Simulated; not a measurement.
Computed with DFT PBE, scalar-relativistic, plane waves, PAW. All cells share a 420 eV cutoff and Γ-centred k meshes spaced at most about 0.3 Å⁻¹ (about 0.25 or finer for metals, 2π included). No spin polarisation.

All energies are static (0 K, no zero-point motion).

Two relaxed structures of LiBe2:

A. Space group Cmcm (No. 63), orthorhombic, a = 3.880 Å, b = 7.828 Å, c = 3.751 Å. Around Li lie 6 Be at 2.26–2.36 Å, 2 Li at 2.33 Å and 6 Be at 2.57–2.76 Å; Be on its first site has 7 Be at 2.22–2.49 Å, 2 Li at 2.36 Å and 5 Li at 2.57–2.70 Å; around Be on its second site lie 2 Be at 2.22 Å, 4 Li at 2.26–2.33 Å, 3 Be at 2.41–2.49 Å, 4 Be at 2.71 Å and 1 Li at 2.76 Å.

B. Space group P-6m2 (No. 187), hexagonal, a = 3.856 Å, c = 2.188 Å. Li has 2 Li at 2.19 Å, 3 Be at 2.23 Å and 6 Be at 2.48 Å; Be on its first site has 2 Be at 2.19 Å, 6 Be at 2.48 Å and 6 Li at 2.48 Å; Be on its second site is surrounded by 2 Be at 2.19 Å, 3 Li at 2.23 Å and 6 Be at 2.48 Å.

Question: Which form is favoured at zero pressure, and by what margin per atom?

Answer: They are level within the accuracy (1 meV/atom apart, with B the lower in these runs). A has Li and Be ordered on bcc sites, space group Cmcm (No. 63), 9.5 Å³/atom and no gap on its mesh; B has space group P-6m2 (No. 187), 9.4 Å³/atom and no gap. Counting all near atoms (those within 1.25 times the shortest distance at each site; a plus sign parts nearer from farther groups; a slash parts the counts of unlike sites), A has Li 14, Be 14 and B has Li 5+6, Be 5+6/2+12. Even the lower one lies +0.15 eV/atom against the reference forms of the elements (uncorrected), so neither is stable at this level. Both come from invented guesses. The lowest form computed isn't among them: it has the cubic Laves (C15) type, space group Fd-3m (No. 227), 10.1 Å³/atom and lies 49 meV/atom below the best shown.

The k mesh leaves some 4 meV/atom of noise in the energy of each metallic cell. Cells relaxed within their symmetry can be saddle points. Some candidate types were left out of the draw beforehand, so a known form may be missing.
